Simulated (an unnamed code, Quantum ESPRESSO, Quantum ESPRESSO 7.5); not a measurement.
**Gate doping of H-SiC-H chair, 1 layer**

How rigid are the bands of H-SiC-H chair, 1 layer under field-effect doping?

Calculated with Quantum ESPRESSO 7.5; plane-wave DFT, PBE, GBRV ultrasoft pseudopotentials (geometry by the unnamed code with PAW datasets; geometry under PBE).

**1. The starting structure**

The cell holds 4 atoms: 2 H, 1 C and 1 Si. Its edges and angles: a = 3.086 Å, b = 3.086 Å, c = 25.113 Å, α = 90.0°, β = 90.0°, γ = 120.0°. Vacuum lies along c.

This sheet is a model structure: its symmetry is held, and its stability is not tested here.

**2. Geometry from the unnamed code**

The geometry comes first, from a plane-wave PAW code, so that the later runs on this slab share one structure.

Contents of input.yaml:

```yaml
crystal:
  lattice:
    - [3.0855, 0.0, 0.0]
    - [-1.54275, 2.6721213834, 0.0]
    - [0.0, 0.0, 25.1133333333]
  atoms:
    - { symbol: H, position: [0.6666666667, 0.3333333333, 0.438014335] }
    - { symbol: C, position: [0.6666666667, 0.3333333333, 0.480621184] }
    - { symbol: Si, position: [0.3333333333, 0.6666666667, 0.5054419963] }
    - { symbol: H, position: [0.3333333333, 0.6666666667, 0.561985665] }
kpoints:
  mp_grid: { grid: [12, 12, 1] }
hamiltonian:
  xc: pbe
scf:
  occupations: { method: fermi_dirac, width: 0.05 }
  convergence: { dr2_threshold: 1.0e-08 }
efield:
  axis: 3
  dipole_correction: true
  ramp_position: 0.97
  ramp_width: 0.04
relax:
  f_tol: 0.01
  cell: { fix: [c, alpha, beta] }
output:
  write_potential: true
  write_density: true
  volumetric_format: npy
```

Run with:

```sh
dft run input.yaml --threads 2 --pin off --max-ram 4096MiB --backend cpu --events-out ev --progress --plain --runs-dir out
```

Numbers of over 12 decimals in the logs are rounded to 6 here.

What it wrote:

```text
Warning: relax.cell: scf.convergence.dr2_threshold = 1e-8 eV is looser than the 4e-10 eV advised for a relaxation that steers and ends on the stress (1e-10 eV for each atom of the cell: 4). What an SCF threshold leaves in a stress goes as its square root, and in the free energy as the threshold itself, and one threshold admits the most on a small cell: [figures from the program's tests cut] Set scf.convergence.dr2_threshold to 4e-10 eV or tighter. The threshold is an SCF's pass mark: one that does not reach it within its budget of iterations ends unconverged, or closes short of it on a stop that the run arms, and scf.convergence.dr2_threshold's page says what that costs each kind of run
Engine: dft, aarch64-unknown-linux-gnu
Pseudopotentials: kind: paw
Pseudopotential: H, paw, valence charge 1, recommended cutoff 420 eV (normal), H.paw
Pseudopotential: C, paw, valence charge 4, recommended cutoff 420 eV (normal), C.paw
Pseudopotential: Si, paw, valence charge 4, recommended cutoff 420 eV (normal), Si.paw
Functional definition: PBE
  parameter kappa = 0.804
  parameter beta = 0.066725
  exchange = pbe_x(kappa = kappa, mu = beta*pi^2/3)
  correlation = pbe_c(beta = beta)
Crystal: 4 atoms, lattice volume = 207.055 Å³
Basis set: ecut = 420 eV, 4019 PW (Γ), exchange–correlation on 48×48×360 points (8 copies of the dense FFT grid, shifted against one another)
Bands: 9, of which v1, the nominal top of the filled ones, is band 5 counted from 1 (4 counted from 0)
Symmetry: 6 space group operations
Space group: P3m1 (ITA 156), of the structure as read, at distance tolerance 5.9e-5 Å
k-points: 19 of 144 (time reversal used)
Non-local potential: H, projectors of the file, l = 0: 2, l = 1: 1
Non-local potential: C, projectors of the file, l = 0: 2, l = 1: 2, l = 2: 1
Non-local potential: Si, projectors of the file, l = 0: 2, l = 1: 2, l = 2: 2
PAW form: soft (Blöchl's): semilocal exchange-correlation on the pseudo side does not see the compensation charge
PAW one-centre angular grid: H, 110 points (default); XC on 64 Gauss nodes
PAW one-centre angular grid: C, 110 points (default); XC on 64 Gauss nodes
PAW one-centre angular grid: Si, 110 points (default); XC on 64 Gauss nodes
Initial density: superposition of atomic densities (neutral atoms: chi_scale 0, normalization atom), corrected by the library's trained network
Initial wavefunctions: pseudopotential atomic-orbital guess
Functional: x = pbe(κ = 0.804, μ = 0.219515), c = pbe(β = 0.066725)
SCF iter   1: F=—  HF=-918.908133 eV  |F-HF|=—  |Δ(HF+E_count)|=         —  Δρ=1.60e-3  dr2=1.22e-2  ethr=1.77e-3  p=-0.046 e·Å  D=-4.05e-2 V/Å  ΔV_dip=1.02 eV  dr2_dipole=3.26e-5  V_vac-E_F(+/−)=3.89/2.87 eV  ⟨swp⟩=7.8  Hψ=1668  notcnv=0
efield: sawtooth ramp at fractional position 0.9700 (set: `efield.ramp_position`, or a place that a band, a saddle search or an elastic batch's reference lends), width 0.0400; the density the first Hamiltonian is built on has a dipole p = -0.046 e·Å; the dipole correction subtracts the counter field D = -4.05e-2 V/Å, which shifts the + side's vacuum level by +1.02 eV against the − side's; the planar-averaged density in the ramp window peaks in size at 2.4e-6 e/Å³
preconditioner: auto → none  [insulator: Δε(μ)=3.690 eV  Ē_g=11.706 eV  σ=0.050 eV  W_gap=1.00  n_scr=12 (ndim 8)  ℏωp=8.2 eV  f_vac=0.754  D(μ)=0.00/eV (n_scr^D=0)  ε∞_Penn≈1.5]
SCF iter   2: F=—  HF=-918.910260 eV  |F-HF|=—  |Δ(HF+E_count)|=   2.13e-3  Δρ=7.27e-4  dr2=6.06e-3  ethr=1.22e-4  p=-0.042 e·Å  D=-3.67e-2 V/Å  ΔV_dip=0.92 eV  dr2_dipole=1.31e-3  V_vac-E_F(+/−)=3.64/2.72 eV  ⟨swp⟩=2.9  Hψ=488  notcnv=0
SCF iter   3: F=—  HF=-918.909251 eV  |F-HF|=—  |Δ(HF+E_count)|=   1.01e-3  Δρ=4.87e-4  dr2=1.33e-3  ethr=6.06e-5  p=-0.059 e·Å  D=-5.19e-2 V/Å  ΔV_dip=1.30 eV  dr2_dipole=2.20e-5  V_vac-E_F(+/−)=3.89/2.58 eV  ⟨swp⟩=2.7  Hψ=310  notcnv=0
SCF iter   4: F=—  HF=-918.909280 eV  |F-HF|=—  |Δ(HF+E_count)|=   2.94e-5  Δρ=2.05e-4  dr2=2.19e-4  ethr=1.33e-5  p=-0.061 e·Å  D=-5.37e-2 V/Å  ΔV_dip=1.35 eV  dr2_dipole=3.57e-6  V_vac-E_F(+/−)=3.87/2.52 eV  ⟨swp⟩=2.6  Hψ=262  notcnv=0
SCF iter   5: F=—  HF=-918.909324 eV  |F-HF|=—  |Δ(HF+E_count)|=   4.39e-5  Δρ=4.47e-5  dr2=5.99e-6  ethr=2.19e-6  p=-0.063 e·Å  D=-5.47e-2 V/Å  ΔV_dip=1.37 eV  dr2_dipole=2.50e-8  V_vac-E_F(+/−)=3.85/2.48 eV  ⟨swp⟩=2.6  Hψ=291  notcnv=0
SCF iter   6: F=—  HF=-918.909362 eV  |F-HF|=—  |Δ(HF+E_count)|=   3.75e-5  Δρ=9.63e-6  dr2=1.37e-7  ethr=5.99e-8  p=-0.063 e·Å  D=-5.49e-2 V/Å  ΔV_dip=1.38 eV  dr2_dipole=8.77e-10  V_vac-E_F(+/−)=3.84/2.46 eV  ⟨swp⟩=2.6  Hψ=257  notcnv=0
SCF iter   7: F=-918.909362 eV  HF=-918.909362 eV  |F-HF|=1.31e-9  |Δ(HF+E_count)|=   2.78e-7  Δρ=2.08e-6  dr2=7.03e-9  ethr=1.00e-10  p=-0.063 e·Å  D=-5.49e-2 V/Å  ΔV_dip=1.38 eV  dr2_dipole=8.15e-11  V_vac-E_F(+/−)=3.84/2.46 eV  ⟨swp⟩=7.8  Hψ=1108  notcnv=0
SCF 1 converged in 7 iterations: F = -918.909362 eV  dr2 = 7.03e-9
  greatest PAW one-centre occupation: 0.649 electrons in one spin orbital (limit 2), on the C atom at site 1 (counted from 0), in its partial waves of l = 0
relax step   1: F+E_penalty+E_count = -918.90936196 eV  Δ(F+E_penalty+E_count) = +0.000e0 eV  max|allowed force component| = 2.117e0 eV/Å  Δτ_max = 0.0000 Å  P = +1.137 GPa  Ω = 207.055 Å³  fix = [c, alpha, beta]  reactions: c +2.300 GPa  (7 SCF iters, accepted)
Crystal: 4 atoms, lattice volume = 211.717 Å³
Basis set: ecut = 420 eV, 4103 PW (Γ), exchange–correlation on 48×48×360 points (8 copies of the dense FFT grid, shifted against one another)
Initial density: handed on by an earlier stage of this run
Initial wavefunctions: those handed on with the density
iter 1 solved again at ethr=3.58e-4 eV; its pass at ethr=3.10e-3 eV (dr2=3.58e-2 eV) is discarded
SCF iter   1: F=—  HF=-919.003922 eV  |F-HF|=—  |Δ(HF+E_count)|=         —  Δρ=2.92e-3  dr2=3.59e-2  ethr=3.58e-4  p=-0.064 e·Å  D=-5.49e-2 V/Å  ΔV_dip=1.38 eV  dr2_dipole=2.37e-3  V_vac-E_F(+/−)=3.85/2.47 eV  ⟨swp⟩=1.0  Hψ=1619  notcnv=0
efield: sawtooth ramp at fractional position 0.9700 (set: `efield.ramp_position`, or a place that a band, a saddle search or an elastic batch's reference lends), width 0.0400; the density the first Hamiltonian is built on has a dipole p = -0.064 e·Å; the dipole correction subtracts the counter field D = -5.49e-2 V/Å, which shifts the + side's vacuum level by +1.38 eV against the − side's; the planar-averaged density in the ramp window peaks in size at 1.2e-6 e/Å³
[...]
SCF 3 converged in 7 iterations: F = -919.004992 eV  dr2 = 2.48e-9
  greatest PAW one-centre occupation: 0.645 electrons in one spin orbital (limit 2), on the C atom at site 1 (counted from 0), in its partial waves of l = 0
relax step   3: F+E_penalty+E_count = -919.00499193 eV  Δ(F+E_penalty+E_count) = -1.110e-2 eV  max|allowed force component| = 9.900e-2 eV/Å  Δτ_max = 0.0274 Å  P = +0.021 GPa  Ω = 211.855 Å³  energy of the carried Pulay correction = -1.502e-3 eV  fix = [c, alpha, beta]  reactions: c +0.019 GPa  (7 SCF iters, accepted)
[...]
relax step   4: F+E_penalty+E_count = -919.00509035 eV  Δ(F+E_penalty+E_count) = -9.841e-5 eV  max|allowed force component| = 5.058e-3 eV/Å  Δτ_max = 0.0024 Å  P = +0.001 GPa  Ω = 212.109 Å³  energy of the carried Pulay correction = -1.580e-3 eV  fix = [c, alpha, beta]  reactions: c +0.006 GPa  (6 SCF iters, accepted)
Initial wavefunctions: pseudopotential atomic-orbital guess (no wavefunctions were taken with the density)
iter 1 solved again at ethr=9.55e-7 eV; its pass at ethr=3.10e-3 eV (dr2=9.55e-5 eV) is discarded
SCF iter   1: F=—  HF=-919.005898 eV  |F-HF|=—  |Δ(HF+E_count)|=         —  Δρ=8.40e-5  dr2=9.40e-7  ethr=9.55e-7  p=-0.082 e·Å  D=-6.99e-2 V/Å  ΔV_dip=1.75 eV  dr2_dipole=7.40e-10  V_vac-E_F(+/−)=4.37/2.62 eV  ⟨swp⟩=3.3  Hψ=2163  notcnv=0
efield: sawtooth ramp at fractional position 0.9700 (set: `efield.ramp_position`, or a place that a band, a saddle search or an elastic batch's reference lends), width 0.0400; the density the first Hamiltonian is built on has a dipole p = -0.082 e·Å; the dipole correction subtracts the counter field D = -6.99e-2 V/Å, which shifts the + side's vacuum level by +1.75 eV against the − side's; the planar-averaged density in the ramp window peaks in size at 6.2e-7 e/Å³
preconditioner: auto → none  [insulator: Δε(μ)=3.746 eV  Ē_g=11.418 eV  σ=0.050 eV  W_gap=1.00  n_scr=12 (ndim 8)  ℏωp=8.1 eV  f_vac=0.765  D(μ)=0.00/eV (n_scr^D=0)  ε∞_Penn≈1.5]
SCF iter   2: F=—  HF=-919.006559 eV  |F-HF|=—  |Δ(HF+E_count)|=   6.61e-4  Δρ=4.21e-5  dr2=2.44e-7  ethr=9.40e-9  p=-0.082 e·Å  D=-6.98e-2 V/Å  ΔV_dip=1.75 eV  dr2_dipole=2.40e-9  V_vac-E_F(+/−)=4.37/2.61 eV  ⟨swp⟩=2.1  Hψ=269  notcnv=0
SCF iter   3: F=—  HF=-919.006861 eV  |F-HF|=—  |Δ(HF+E_count)|=   3.02e-4  Δρ=1.19e-5  dr2=1.88e-7  ethr=2.44e-9  p=-0.082 e·Å  D=-6.99e-2 V/Å  ΔV_dip=1.76 eV  dr2_dipole=2.02e-8  V_vac-E_F(+/−)=4.36/2.61 eV  ⟨swp⟩=2.2  Hψ=304  notcnv=0
SCF iter   4: F=—  HF=-919.006904 eV  |F-HF|=—  |Δ(HF+E_count)|=   4.25e-5  Δρ=2.58e-6  dr2=1.60e-8  ethr=1.88e-9  p=-0.082 e·Å  D=-6.98e-2 V/Å  ΔV_dip=1.75 eV  dr2_dipole=2.46e-9  V_vac-E_F(+/−)=4.36/2.61 eV  ⟨swp⟩=2.4  Hψ=250  notcnv=0
iter 5 met the thresholds in force, and the SCF goes on: an eigenvalue changes by 7.93 meV, over its tolerance of 3.16 meV (output.eigenvalues, Limitations)
SCF iter   5: F=-919.006908 eV  HF=-919.006908 eV  |F-HF|=3.42e-7  |Δ(HF+E_count)|=   4.10e-6  Δρ=6.70e-7  dr2=2.64e-10  ethr=1.00e-10  p=-0.082 e·Å  D=-6.98e-2 V/Å  ΔV_dip=1.75 eV  dr2_dipole=2.91e-12  V_vac-E_F(+/−)=4.36/2.61 eV  ⟨swp⟩=14.5  Hψ=1442  notcnv=0
iter 6 met the thresholds in force, and the SCF goes on: an eigenvalue changes by 6.12 meV, over its tolerance of 3.16 meV (output.eigenvalues, Limitations)
SCF iter   6: F=-919.006908 eV  HF=-919.006908 eV  |F-HF|=1.01e-8  |Δ(HF+E_count)|=   3.32e-7  Δρ=1.55e-7  dr2=1.71e-11  ethr=2.64e-12  p=-0.082 e·Å  D=-6.98e-2 V/Å  ΔV_dip=1.75 eV  dr2_dipole=2.87e-13  V_vac-E_F(+/−)=4.36/2.61 eV  ⟨swp⟩=7.0  Hψ=1149  notcnv=0
Mixer restart at iter 6: flushing history
SCF iter   7: F=-919.006908 eV  HF=-919.006908 eV  |F-HF|=2.31e-11  |Δ(HF+E_count)|=   1.01e-8  Δρ=4.75e-8  dr2=2.59e-11  ethr=1.00e-12  p=-0.082 e·Å  D=-6.98e-2 V/Å  ΔV_dip=1.75 eV  dr2_dipole=3.41e-12  V_vac-E_F(+/−)=4.36/2.61 eV  ⟨swp⟩=5.8  Hψ=972  notcnv=0
SCF 5 converged in 7 iterations: F = -919.006908 eV  dr2 = 2.59e-11
relax step   5: F+E_penalty+E_count = -919.00690828 eV  Δ(F+E_penalty+E_count) = -1.818e-3 eV  max|allowed force component| = 6.054e-3 eV/Å  Δτ_max = 0.0000 Å  P = +0.009 GPa  Ω = 212.109 Å³  fix = [c, alpha, beta]  reactions: c +0.002 GPa  stress off target by 1.27e-2 GPa on what of the cell is left free  SCF on the basis re-selected at this cell (its energy is not comparable with the rows above)  (7 SCF iters)
basis re-selected at this cell: Δ(F+E_penalty+E_count) = -1.818e-3 eV, ΔP = +0.008 GPa vs the last step (what re-selecting the basis moved, of the pressure what is left beyond the Pulay correction that the steps carried, after the strain that the cell walked since its last selection, with what the two solves' SCF thresholds leave and, on support functions, any second-order correction that the steps lacked; it is no m [...]
SCF converged after 7 iterations
an eigenvalue changed by more than its tolerance at an iteration that met the thresholds in force, so the SCF went on 2 times, its first undamped step at iteration 6: the last check found none over its tolerance
Free energy (F): -919.006908 eV
Harris-Foulkes:  -919.006908 eV  (|F-HF|=2.31e-11)
Internal energy: -919.006908 eV  (E = F + TS)
E sigma→0 (E₀):  -919.006908 eV
Fermi energy:    -1.896894 eV
Dipole field:    D = -0.069847 V/Å  (p = -0.081874 e·Å, saw-weighted, corrected)
Work function:   Φ+ = 4.3599 eV   Φ− = 2.6058 eV
Levels:          The Fermi level and band energies are counted from a zero that moves with the ramp; work functions are not
--- Per-component energies (eV) ---
  E_band       = -89.922484
  E_kinetic    = 160.675756
  E_local      = -3635.041167  (includes V_loc(G=0)·N_el)
  E_nonlocal   = 55.467430
  E_hartree    = 1735.177345
  E_xc         = -122.282998
  E_vxc        = -130.829121  (∫ρ·V_xc dr)
  E_paw        = -613.244844  (= ΣΔE_a)
  E_vpaw       = -10.626813  (= ΣTr[D̂ρ^β])
  E_aug_tail   = -0.002525  (compensation charges beyond the density's cutoff)
  E_efield     = 0.002859  (sawtooth field / dipole correction)
  E_vefield    = 0.079216  (∫n·V_field dr)
  E_ewald      = 1500.241236
  E_smearing   = -0.000000  (= −TS)
  E_closure    = -0.000000  (closes the sum)
  Σ components = -919.006908   (vs F -919.006908, Δ=0.00e0)
--- Forces (eV/Å), atoms counted from 1 ---
  atom   1  H      0.00000000    -0.00000000     0.00448997
  atom   2  C      0.00000000     0.00000000    -0.00605625
  atom   3  Si     0.00000000    -0.00000000    -0.00275542
  atom   4  H      0.00000000     0.00000000     0.00431467
  max |Σ_I F_I| component: 7.02e-6 eV/Å
--- Stress (GPa, compression-positive) ---
        0.012672       0.000000      -0.000000
       -0.000000       0.012672      -0.000000
       -0.000000      -0.000000       0.001822
  P = ⅓ Tr σ = 0.0091 GPa (0.091 kbar)
--- Band table (eV; the first three rows and the last of 19) ---
  k-point 0: bands = ["-17.1663", "-10.7939", "-6.1402", "-3.7950", "-3.7950", "-0.0216", "1.0250", "1.7515", "1.9077"]
  k-point 1: bands = ["-17.0605", "-10.7167", "-6.1086", "-4.3508", "-3.9397", "0.1061", "1.1665", "1.8778", "2.1117"]
  k-point 2: bands = ["-16.7489", "-10.5036", "-6.0854", "-5.5321", "-4.2957", "0.4653", "1.5845", "2.1378", "2.3102"]
  k-point 18: bands = ["-14.2463", "-10.4869", "-8.2658", "-7.6925", "-5.9187", "1.4980", "3.4435", "3.4900", "5.7010"]
--- Relaxed structure (4 steps of the walk, 4 accepted, 1 SCFs on fresh bases) ---
  F+E_penalty+E_count = -919.00690828 eV   max|allowed force component| = 6.054e-3 eV/Å   (the final SCF, on the basis selected at the relaxed cell)
  cell:  # Å, volume = 212.1091 Å³
    - [3.122929, 0.0, 0]
    - [-1.561465, 2.704536, 0]
    - [0, 0, 25.1133333333]
  atoms:
    - { symbol: H, position: [0.666667, 0.333333, 0.437110] }
    - { symbol: C, position: [0.666667, 0.333333, 0.481191] }
    - { symbol: Si, position: [0.333333, 0.666667, 0.504088] }
    - { symbol: H, position: [0.333333, 0.666667, 0.563675] }
```

The job ended after 10 s (2 threads of Arm Neoverse V2, shared host; peak memory 0.4 GiB; 20 s of CPU time).

Relaxation path:

| step | energy less that of the first step (eV) | largest force component (eV/Å) | pressure (GPa) | volume (Å³) |
| --- | --- | --- | --- | --- |
| 1 | 0.0000 | 2.1167 | 1.14 | 207.06 |
| 2 | -0.0845 | 0.5225 | 0.41 | 211.72 |
| 3 | -0.0956 | 0.0990 | 0.02 | 211.86 |
| 4 | -0.0957 | 0.0051 | 0.00 | 212.11 |
| 5* | -0.0975 | 0.0061 | 0.01 | 212.11 |

Relaxation steps marked * repeat the geometry before them on a plane-wave basis chosen anew for their cell, so energy and pressure can jump there.

Forces are held to the 6 operations that the run works with; a distortion that breaks them can't arise in this run.

| cell as run | before | after | change |
| --- | --- | --- | --- |
| a (Å) | 3.086 | 3.123 | +1.2 % |
| b (Å) | 3.086 | 3.123 | +1.2 % |

The atoms that moved most (Å, along periodic axes as changes of fractional coordinates times the final cell, across vacuum about the mean position):

| atom | dx | dy | dz | length |
| --- | --- | --- | --- | --- |
| H4 | 0.000 | 0.000 | 0.042 | 0.042 |
| Si3 | 0.000 | 0.000 | -0.034 | 0.034 |
| H1 | 0.000 | 0.000 | -0.023 | 0.023 |
| C2 | 0.000 | 0.000 | 0.014 | 0.014 |

Final coordinates:

```xyz
4
Lattice="3.1229 0.0000 0.0000 -1.5615 2.7045 0.0000 0.0000 0.0000 25.1133" Properties=species:S:1:pos:R:3
H     1.5615    0.9015   10.9773
C     1.5615    0.9015   12.0843
Si    0.0000    1.8030   12.6593
H     0.0000    1.8030   14.1557
```

Read from the output:

- free energy: -919.0069 eV
- Fermi energy: -1.897 eV
- gap by band count: 3.773 eV
- symmetry operations: 6
- dipole along the normal: -0.08187 e·Å
- vacuum level at the upper face over a Fermi level inside the gap: 4.360 eV
- vacuum level at the lower face over a Fermi level inside the gap: 2.606 eV

[end of part 1 of 7]

[Logs are printed without paths, hosts, clocks, repeated set-up lines and the standing remarks that a program may print on its own settings, such as how far it seeks lower states.]

[Hosts, paths, dates, database ids (printed as entryN), source tags and the programs' standing remarks are cut or masked in the printed files.]

[Maps of the electrostatic potential energy from the unnamed code leave out the sawtooth potential of an applied field or a dipole correction, so their vacuum need not be flat; planar profiles and work functions include it.]
